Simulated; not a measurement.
Computed with an electronic-structure code, DFT PBE, scalar-relativistic, plane waves, PAW. Settings: cutoff 420 eV, Γ-centred meshes spaced at most about 0.3 Å⁻¹, and about 0.25 Å⁻¹ or finer for metals (2π included), Gaussian smearing. No spin polarisation.

All energies are static (0 K, no zero-point motion).

Problem. Which of these relaxed structures of Cd3S2 is the lowest in energy?
A.

```
CELL_PARAMETERS angstrom
5.12454 0.00000 0.00000
0.00000 5.12454 0.00000
0.00000 0.00000 5.12454
ATOMIC_POSITIONS crystal
Cd 0.00000 0.50000 0.50000
Cd 0.50000 0.00000 0.50000
Cd 0.50000 0.50000 0.00000
S 0.00000 0.00000 0.00000
S 0.50000 0.50000 0.50000
```

B.

```
CELL_PARAMETERS angstrom
4.00183 2.31046 2.78219
-4.00183 2.31046 2.78219
0.00000 -4.62091 2.78219
ATOMIC_POSITIONS crystal
Cd 0.00000 0.50000 0.00000
Cd 0.00000 0.00000 0.50000
Cd 0.50000 0.00000 0.00000
S 0.71818 0.71818 0.71818
S 0.28182 0.28182 0.28182
```

C.

```
CELL_PARAMETERS angstrom
5.63108 0.00000 0.00000
-2.81554 4.87666 0.00000
0.00000 0.00000 5.21480
ATOMIC_POSITIONS crystal
Cd 0.50000 0.00000 0.00000
Cd 0.00000 0.50000 0.00000
Cd 0.50000 0.50000 0.00000
S 0.00000 0.00000 0.29952
S 0.00000 0.00000 0.70048
```

D.

```
CELL_PARAMETERS angstrom
4.32308 0.00000 0.00000
-2.16154 3.74390 0.00000
0.00000 0.00000 9.92964
ATOMIC_POSITIONS crystal
Cd 0.00000 0.00000 0.00000
Cd 0.33333 0.66667 0.62180
Cd 0.66667 0.33333 0.37820
S 0.33333 0.66667 0.33788
S 0.66667 0.33333 0.66212
```

Solution. D. The next of these, C, lies 0.34 eV/atom higher. Forms: D P-3m1; C P6/mmm; B R-3m; A Pm-3m. Counting S atoms around Cd (those within 1.25 times the shortest such distance or 1.15 times the sum of covalent radii; a plus sign parts nearer from farther groups; the shortest distance is added where it exceeds 1.18 times the sum of covalent radii; a slash parts the counts of unlike sites): D has Cd 3+1/6 from 4.2 Å; C has Cd 4 from 3.2 Å; B has Cd 2; A has Cd 2. C holds S–S pairs (shortest 2.09 Å) (bonds between like non-metal atoms; other contacts aren't counted). All come from invented guesses.

The k mesh leaves some 4 meV/atom of noise in the energy of each metallic cell. No dispersion correction is applied, so the spacing and binding between layers, chains or molecules are poorly described (P-3m1), and this can change margins and order among such cells. Cells relaxed within their symmetry can be saddle points. Some candidate types were left out of the draw beforehand, so a known form may be missing.
